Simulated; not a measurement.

Input and command of a plane-wave DFT calculation:

```yaml
crystal:
  lattice:
    - [0.0, 3.8689537029, 3.8689537029]
    - [3.8689537029, 0.0, 3.8689537029]
    - [3.8689537029, 3.8689537029, 0.0]
  atoms:
    - { symbol: La, position: [0.75, 0.75, 0.75] }
    - { symbol: La, position: [0.5, 0.5, 0.5] }
    - { symbol: Ir, position: [0.625, 0.125, 0.125] }
    - { symbol: Ir, position: [0.125, 0.125, 0.625] }
    - { symbol: Ir, position: [0.125, 0.125, 0.125] }
    - { symbol: Ir, position: [0.125, 0.625, 0.125] }
basis:
  ecutwfc: 420
kpoints:
  mp_grid: { grid: [8, 8, 8] }
  band_path:
    path:
      - [[0.0, 0.0, 0.0], [0.5, 0.0, 0.5], [0.625, 0.25, 0.625]]
      - [[0.375, 0.375, 0.75], [0.0, 0.0, 0.0], [0.5, 0.5, 0.5], [0.5, 0.25, 0.75], [0.5, 0.0, 0.5]]
    npoints: 14
hamiltonian:
  xc: pbesol
scf:
  occupations: { method: gaussian, width: 0.1 }
  n_extra_bands: 15
output:
  forces: true
  stress: true
  eigenvalues: true
  populations: true
  dos: { projected: true, de: 0.02, nscf_kmesh: { grid: [10, 10, 10] } }
  bader: true
  write_density: true
  write_potential: true
  elf: true
  volumetric_format: npy
```

```bash
dft run input.yaml --threads 1 --pin off --max-ram 2560MiB --backend cpu --events-out ev --progress --plain --runs-dir out
```

Processor: AMD EPYC 7R43 64-Core Processor (Zen 3), 1 thread, on a host shared with other jobs.

**Question.** How long does it run, and how much memory does it take?

**Answer.** About 64 s, peak memory 0.67 GiB. It solves 60 bands at 29 k points (after reduction by symmetry) with about 2229 plane waves, in 7 SCF iterations.
